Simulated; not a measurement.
## Cu2GeCl4 in 8 trial structures

Cu2GeCl4 was placed in 8 structures, borrowed from other compounds or built from prototypes, and relaxed with PBEsol and then r2SCAN+rVV10 in a PAW code, symmetry kept. Energies are static, from a final single point; gaps are the least over its mesh and special points. Simulated, non-magnetic, generated structures, which need not be known phases.

| start | ends in | volume (Å³/atom) | energy, r2SCAN+rVV10 (meV/atom) | gap, r2SCAN+rVV10 (eV) | shaken (PBEsol) |
| --- | --- | --- | --- | --- | --- |
| Al2ZnSe4 type (No. 6) | Pm | 21.43 | 40 | 0.61 | returns (7 atoms) |
| K2PdCl4 type (No. 123) | P4/mmm | 19.09 | 393 | metal | falls 403 meV |
| Cu2HgI4 type (No. 111) | P-42m | 23.31 | 65 | 1.81 | falls 40 meV |
| Al2ZnS4 type (No. 82) | I-4 | 22.90 | 60 | 1.63 | falls 28 meV |
| Cu2HgI4 type (No. 121) | I-42m | 22.77 | 61 | 2.02 | falls 35 meV |
| Li2MnBr4 type (No. 65) | Cmmm | 19.41 | 100 | 0.95 | falls 117 meV |
| Ti2NiS4 type (No. 12) | C2/m | 21.59 | 0 | 2.03 | returns (7 atoms) |
| K2MgH4 type (No. 139) | I4/mmm | 21.93 | 257 | metal | falls 246 meV |

Energies count from the lowest cell; the last column tells what a randomly displaced small cell does when relaxed without symmetry, which tests only the distortions that fit it.

Of the symmetric cells the lowest is the one started from Ti2NiS4 type (No. 12), which ends in C2/m (No. 12), 40 meV an atom below the next (Al2ZnSe4 type (No. 6)). With PBEsol some shaken cells land within 15 meV an atom of the lowest symmetric one. Other structures, not tried here, could lie lower.

The cells shaken are PBEsol's, whose volumes can differ from those tabled by ten per cent. The falls are PBEsol's, in meV an atom on the shaken cell's own mesh; a cell that falls isn't a minimum, and its place in the table may change once it distorts.

The cells in order of energy (the first three):
- Ti2NiS4 type (No. 12): C2/m, 21.59 Å³ an atom. Cu is surrounded by 3 Cl at 2.23–2.25 Å; Ge is surrounded by 6 Cl at 2.67–2.69 Å; Cl is surrounded by 2 Cu at 2.25 Å and 1 Ge at 2.69 Å; Cl is surrounded by 1 Cu at 2.23 Å and 2 Ge at 2.67 Å.
- Al2ZnSe4 type (No. 6): Pm, 21.43 Å³ an atom. Around Cu lie 4 Cl at 2.28–2.32 Å; around Cu lie 4 Cl at 2.20–2.50 Å; around Ge lie 4 Cl at 2.44–2.79 Å; around Cl lie 2 Cu at 2.30 Å and 1 Ge at 2.54 Å; around Cl lie 2 Cu at 2.20–2.28 Å; around Cl lie 2 Cu at 2.31–2.50 Å and 2 Ge at 2.79 Å; around Cl lie 2 Cu at 2.32 Å and 1 Ge at 2.44 Å.
- Al2ZnS4 type (No. 82): I-4, 22.90 Å³ an atom. Around Cu lie 4 Cl at 2.29 Å; around Cu lie 4 Cl at 2.31 Å; around Ge lie 4 Cl at 2.57 Å; around Cl lie 2 Cu at 2.29–2.31 Å and 1 Ge at 2.57 Å.

The lowest symmetric cell:
```yaml
crystal:
  lattice:
    - [5.96555, -1.92677, 0.70868]
    - [5.96555, 1.92677, 0.70868]
    - [-2.00063, 0.00000, 6.33631]
  atoms:
    - { symbol: Cu, position: [0.38671, 0.38671, 0.45365] }
    - { symbol: Cu, position: [0.61329, 0.61329, 0.54635] }
    - { symbol: Ge, position: [0.00000, 0.00000, 0.00000] }
    - { symbol: Cl, position: [0.12782, 0.12782, 0.37779] }
    - { symbol: Cl, position: [0.87218, 0.87218, 0.62221] }
    - { symbol: Cl, position: [0.37175, 0.37175, 0.11468] }
    - { symbol: Cl, position: [0.62825, 0.62825, 0.88532] }
```

The runs are scalar-relativistic, without spin-orbit coupling.

Wall-clock times with 7 atoms in the input: r2SCAN+rVV10 single point (8 runs), 7.3 to 63 s each; r2SCAN+rVV10 relaxation (8 runs), 27 s to 3.1 min each; PBEsol relaxation (16 runs), 16 s to 12 min each. They ran on 4 threads of various Arm Neoverse and Intel Xeon processors. Launch command: `dft run input.yaml --threads 4 --pin off --max-ram 4608MiB --backend cpu --events-out ev --progress --plain --runs-dir out`. This isn't a like-for-like benchmark. The hosts were shared, so the times are rough. The program was a development build.
